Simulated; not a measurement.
All numbers below come from DFT PBE, scalar-relativistic, plane waves, PAW, and for the lanthanide a 4f-in-core norm-conserving potential. Settings: cutoff 630 eV, Γ-centred meshes spaced at most about 0.3 Å⁻¹, and about 0.25 Å⁻¹ or finer for metals (2π included), Gaussian smearing. No spin polarisation.

All energies are static (0 K, no zero-point motion).

**Question.** Order these relaxed structures of Dy3TaF2 by energy, lowest first, with the energy over the lowest of them.
1.

```cif
data_structure
_symmetry_space_group_name_H-M 'P6/mmm'
_symmetry_Int_Tables_number 191
_cell_length_a 6.7757
_cell_length_b 6.7757
_cell_length_c 2.9158
_cell_angle_alpha 90.000
_cell_angle_beta 90.000
_cell_angle_gamma 120.000
_cell_volume 115.93
loop_
_atom_site_label
_atom_site_type_symbol
_atom_site_symmetry_multiplicity
_atom_site_Wyckoff_symbol
_atom_site_fract_x
_atom_site_fract_y
_atom_site_fract_z
_atom_site_occupancy
Dy1 Dy 3 g 0.50000 0.00000 0.50000 1
Ta1 Ta 1 a 0.00000 0.00000 0.00000 1
F1 F 2 c 0.33333 0.66667 0.00000 1
```

2.

```cif
data_structure
_symmetry_space_group_name_H-M 'P6/mmm'
_symmetry_Int_Tables_number 191
_cell_length_a 6.6484
_cell_length_b 6.6484
_cell_length_c 6.9818
_cell_angle_alpha 90.000
_cell_angle_beta 90.000
_cell_angle_gamma 120.000
_cell_volume 267.26
loop_
_atom_site_label
_atom_site_type_symbol
_atom_site_symmetry_multiplicity
_atom_site_Wyckoff_symbol
_atom_site_fract_x
_atom_site_fract_y
_atom_site_fract_z
_atom_site_occupancy
Dy1 Dy 3 f 0.50000 0.00000 0.00000 1
Ta1 Ta 1 a 0.00000 0.00000 0.00000 1
F1 F 2 e 0.00000 0.00000 0.27281 1
```

**Answer.** 1 (0 meV/atom), 2 (712 meV/atom). Forms: cell 1 P6/mmm; cell 2 P6/mmm. Counting F atoms around Dy and Ta (those within 1.25 times the shortest such distance or 1.15 times the sum of covalent radii, 1.27 where that leaves under three; a plus sign parts nearer from farther groups; the shortest distance is added where it exceeds 1.18 times the sum of covalent radii): cell 1 has Dy 4, Ta 6+12 from 3.9 Å; cell 2 has Dy 4 from 3.8 Å, Ta 2. Both come from invented guesses.

No dispersion correction is applied, so the spacing and binding between layers, chains or molecules are poorly described (P6/mmm at 44.5 Å³/atom), and this can change margins and order among such cells. These runs have no spin–orbit coupling, which can matter for Ta. A magnetic state wasn't ruled out in cells without spin, among them P6/mmm at 19.3 Å³/atom, P6/mmm at 44.5 Å³/atom. Cells relaxed within their symmetry can be saddle points. Some candidate types were left out of the draw beforehand, so a known form may be missing.

The lanthanide is trivalent by construction, without f bands, f moments or other valences.
